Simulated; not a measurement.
An input:

```yaml
crystal:
  lattice:
    - [-1.5643523846, 1.5643523846, 1.5643523846]
    - [1.5643523846, -1.5643523846, 1.5643523846]
    - [1.5643523846, 1.5643523846, -1.5643523846]
  atoms:
    - { symbol: Zn, position: [0.0, 0.0, 0.0] }
hamiltonian:
  xc: lda
  pseudopotentials:
    kind: paw
    paw:
      Zn: "pseudopotentials/Zn.paw"
basis:
  ecutwfc: 420
  fft_grid_basis: typed
kpoints:
  mp_grid: { grid: [16, 16, 16], shift: [0, 0, 0] }
magnetization:
  spin_polarized: false
scf:
  occupations: { method: fermi_dirac, width: 0.1 }
  lower_state_search: "off"
output:
  stress: true
```

Terminal output

```
Warning: the record states the generating functional pbe (its physics header spells it `PBE`), which answers neither for hamiltonian.xc's functional nor for the lda family's — results may be inconsistent (PPs are generated against a specific XC)
Engine: dft, aarch64-unknown-linux-gnu
Pseudopotentials: kind: paw
Pseudopotential: Zn, paw, valence charge 12, recommended cutoff 420 eV (normal) 
Functional definition: SPW92
  exchange = slater_x
  correlation = pw_c
Crystal: 1 atoms, lattice volume = 15.313 Å³
Basis set: ecut = 420 eV, 321 PW (Γ)
Bands: 10, of which v1, the nominal top of the filled ones, is band 6 counted from 1 (5 counted from 0)
Symmetry: 48 space group operations
Space group: Im-3m (ITA 229), of the structure as read, at distance tolerance 2.5e-5 Å
k-points: 145 of 4096
Non-local potential: Zn, projectors of the file, l = 0: 2, l = 1: 2, l = 2: 3, l = 3: 1
PAW form: soft (Blöchl's): semilocal exchange-correlation on the pseudo side does not see the compensation charge
PAW frozen core: Zn, regenerated for the run's functional, and the local potential with it (the file was generated under x = pbe(κ = 0.804, μ = 0.2195149727645171), c = pbe(β = 0.06672455060314922))
PAW one-centre angular grid: Zn, 590 points (default); XC on 64 Gauss nodes
Initial density: superposition of atomic densities (neutral atoms: chi_scale 0, normalization atom), corrected by the library's trained network
Initial wavefunctions: pseudopotential atomic-orbital guess
Functional: x = slater, c = lda
SCF iter   1: F=—  HF=-3246.117792 eV  |F-HF|=—  |Δ(HF+E_count)|=         —  Δρ=4.00e-3  dr2=1.15e-3  ethr=1.77e-3  ⟨swp⟩=4.8  Hψ=9338  notcnv=0
SCF iter   2: F=—  HF=-3246.117356 eV  |F-HF|=—  |Δ(HF+E_count)|=   4.37e-4  Δρ=2.19e-3  dr2=2.82e-4  ethr=9.56e-6  ⟨swp⟩=2.5  Hψ=3360  notcnv=0
SCF iter   3: F=—  HF=-3246.117389 eV  |F-HF|=—  |Δ(HF+E_count)|=   3.36e-5  Δρ=7.59e-4  dr2=5.79e-5  ethr=2.35e-6  ⟨swp⟩=2.0  Hψ=2177  notcnv=0
SCF iter   4: F=—  HF=-3246.117368 eV  |F-HF|=—  |Δ(HF+E_count)|=   2.11e-5  Δρ=5.08e-4  dr2=1.76e-5  ethr=4.83e-7  ⟨swp⟩=2.0  Hψ=2311  notcnv=0
SCF iter   5: F=—  HF=-3246.117361 eV  |F-HF|=—  |Δ(HF+E_count)|=   6.70e-6  Δρ=2.09e-4  dr2=2.96e-6  ethr=1.46e-7  ⟨swp⟩=2.3  Hψ=2220  notcnv=0
SCF iter   6: F=—  HF=-3246.117360 eV  |F-HF|=—  |Δ(HF+E_count)|=   1.35e-6  Δρ=4.11e-5  dr2=1.12e-7  ethr=2.47e-8  ⟨swp⟩=2.0  Hψ=2155  notcnv=0
SCF iter   7: F=-3246.117360 eV  HF=-3246.117360 eV  |F-HF|=1.61e-9  |Δ(HF+E_count)|=   4.83e-8  Δρ=4.50e-6  dr2=1.28e-9  ethr=8.33e-10  ⟨swp⟩=4.1  Hψ=4656  notcnv=0
SCF 1 converged in 7 iterations: F = -3246.117360 eV  dr2 = 1.28e-9
SCF converged after 7 iterations
Free energy (F): -3246.117360 eV
Harris-Foulkes:  -3246.117360 eV  (|F-HF|=1.61e-9)
Internal energy: -3246.107960 eV  (E = F + TS)
E sigma→0 (E₀):  -3246.112660 eV
Entropy (-TS):   -0.009400 eV (-9.400 meV/atom)
Fermi energy:    10.631014 eV
--- Per-component energies (eV) ---
  E_band       = 42.942825
  E_kinetic    = 131.378887
  E_local      = -1540.187691  (includes V_loc(G=0)·N_el)
  E_nonlocal   = 613.788573
  E_hartree    = 642.768176
  E_xc         = -135.818185
  E_vxc        = -53.843751  (∫ρ·V_xc dr)
  E_paw        = -1753.643632  (= ΣΔE_a)
  E_vpaw       = -393.730921  (= ΣTr[D̂ρ^β])
  E_aug_tail   = -0.000325  (compensation charges beyond the density's cutoff)
  E_ewald      = -1205.950905
  E_core_change = 1.557141  (= ΣΔE_core)
  E_smearing   = -0.009400  (= −TS)
  E_closure    = 0.000000  (closes the sum)
  Σ components = -3246.117360   (vs F -3246.117360, Δ=0.00e0)
--- Stress (GPa, compression-positive) ---
       -7.726119      -0.000000       0.000000
        0.000000      -7.726119       0.000000
       -0.000000      -0.000000      -7.726119
  P = ⅓ Tr σ = -7.7261 GPa (-77.261 kbar)
```

Timing: the run behind this needed 0.73 s (wall time) on 2 threads (processor not recorded). The program was a development build.
